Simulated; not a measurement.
**PbI₂ in the fluorite structure**

Method: PBE, scalar-relativistic; no spin polarisation; PAW, 420 eV, Γ-centred 8×8×8 mesh, 0.05 eV Gaussian smearing. The datasets are the program's generated set soft_2.

Space group Fm-3m (No. 225). a = 7.965 Å, b = 7.965 Å, c = 7.965 Å, α = 90.00°, β = 90.00°, γ = 90.00°
```
atom  site  symmetry       x       y       z
  Pb    4a      m-3m  0.0000  0.0000  0.0000
   I    8c      -43m  0.2500  0.7500  0.7500
```

This is a trial structure; measured cells of the compound in the Crystallography Open Database are in space groups P-3m1, R-3m, P63mc.

Q: Which orbitals make up the states within about 0.6 eV of each band edge?

A: Valence edge: I 5p 97 %. Conduction edge: Pb 6p 81 %, I 5p 15 %. Shares are among the projected shells; the gap is 1.68 eV.

Density of states (tetrahedra, averaged over 0.4 eV; states/eV per cell of 3 atoms; energy in eV from the Fermi level; projections on Löwdin-orthogonalised atomic orbitals, summed over sites):

```tsv
E	total	I 5p	Pb 6p	Pb 6s	I 5s
-7.65	0.23	0.01	0.00	0.20	0.02
-7.25	0.00	0.00	0.00	0.00	0.00
-6.85	0.00	0.00	0.00	0.00	0.00
-6.45	0.00	0.00	0.00	0.00	0.00
-6.05	0.00	0.00	0.00	0.00	0.00
-5.65	0.00	0.00	0.00	0.00	0.00
-5.25	0.00	0.00	0.00	0.00	0.00
-4.85	0.00	0.00	0.00	0.00	0.00
-4.45	0.00	0.00	0.00	0.00	0.00
-4.05	1.85	1.39	0.44	0.00	0.01
-3.65	3.53	2.72	0.76	0.01	0.03
-3.25	4.49	3.53	0.88	0.01	0.04
-2.85	2.87	2.27	0.52	0.03	0.03
-2.45	3.16	2.71	0.24	0.16	0.02
-2.05	3.79	3.43	0.18	0.13	0.02
-1.65	4.92	4.51	0.21	0.13	0.02
-1.25	4.63	4.45	0.08	0.05	0.01
-0.85	0.76	0.75	0.00	0.00	0.00
-0.45	0.00	0.00	0.00	0.00	0.00
-0.05	0.00	0.00	0.00	0.00	0.00
0.35	0.00	0.00	0.00	0.00	0.00
0.75	0.04	0.00	0.04	0.00	0.00
1.15	1.14	0.15	0.89	0.00	0.05
1.55	1.89	0.36	1.39	0.00	0.06
1.95	2.85	0.62	2.01	0.00	0.06
2.35	5.53	1.28	3.72	0.00	0.07
2.75	3.52	0.86	2.35	0.00	0.06
3.15	0.02	0.01	0.02	0.00	0.00
3.55	0.00	0.00	0.00	0.00	0.00
3.95	0.00	0.00	0.00	0.00	0.00
4.35	0.00	0.00	0.00	0.00	0.00
4.75	0.02	0.00	0.00	0.00	0.00
5.15	3.14	0.06	0.23	0.00	0.00
5.55	2.08	0.01	0.03	0.00	0.00
5.95	1.50	0.01	0.01	0.00	0.00
```

Crossing the gap moves an electron from the anion's filled p shell to the metal's empty orbitals, as in polar semiconductors.

Kohn–Sham gaps of semilocal functionals lie under measured ones, often by a third or more. These numbers lack spin–orbit coupling.

Time and hardware: the PBE single point behind this (3 atoms in its input) needed 39 s of wall time on 2 threads of Arm Neoverse N1, with a peak memory of 0.51 GiB. Launch command: `dft run input.yaml --threads 2 --pin off --max-ram 2662MiB --backend cpu --events-out ev --progress --plain --runs-dir out`. The host was shared with other jobs. The program was a development build.
